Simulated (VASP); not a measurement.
Here is a VASP 6.6.1 calculation.

File INCAR:

```
ALGO     = Fast           # electronic algorithm
EDIFF    = 1E-6           # SCF threshold, eV
ENCUT    = 520            # plane-wave cutoff, eV
GGA      = PE             # functional
ISIF     = 2              # what is computed and relaxed
ISMEAR   = 0              # smearing method
LASPH    = T              # aspherical terms in the spheres
LCHARG   = F              # write CHGCAR
LREAL    = F              # projectors in reciprocal space
LWAVE    = F              # write WAVECAR
NBANDS   = 20             # bands
NELM     = 100            # most SCF steps
PREC     = Accurate       # precision mode
SIGMA    = 0.05           # smearing width, eV
```

Contents of KPOINTS:

```
k-points
0
Gamma
  8 8 8
```

The input POSCAR:

```
LuH2
1.0
    0.0000000000      2.5165015071      2.5165015071
    2.5165015071      0.0000000000      2.5165015071
    2.5165015071      2.5165015071      0.0000000000
Lu H
1 2
Direct
    0.0000000000      0.0000000000      0.0000000000
    0.2500000000      0.2500000000      0.2500000000
    0.7500000000      0.7500000000      0.7500000000
```

Potentials or basis: VASP PAW PBE potentials, release 64 (Lu, H).

The run is started by

```sh
$ cat potpaw_PBE.64/Lu/POTCAR potpaw_PBE.64/H/POTCAR > POTCAR
$ mpirun -np 1 vasp_std > vasp.out
```

Task: Estimate the pressure.

Result: -0.4 GPa.

Task: Estimate the band gap on the k mesh.

Result: None (metal or under the smearing width).

Spin-orbit coupling is left out, which matters for the levels of Lu.

Run time: the PBE single point behind this (3 atoms in its input) took 51 s (wall time) on one MPI rank of AMD EPYC 7R43 (Zen 3). The host was shared with other jobs, which can slow a run.
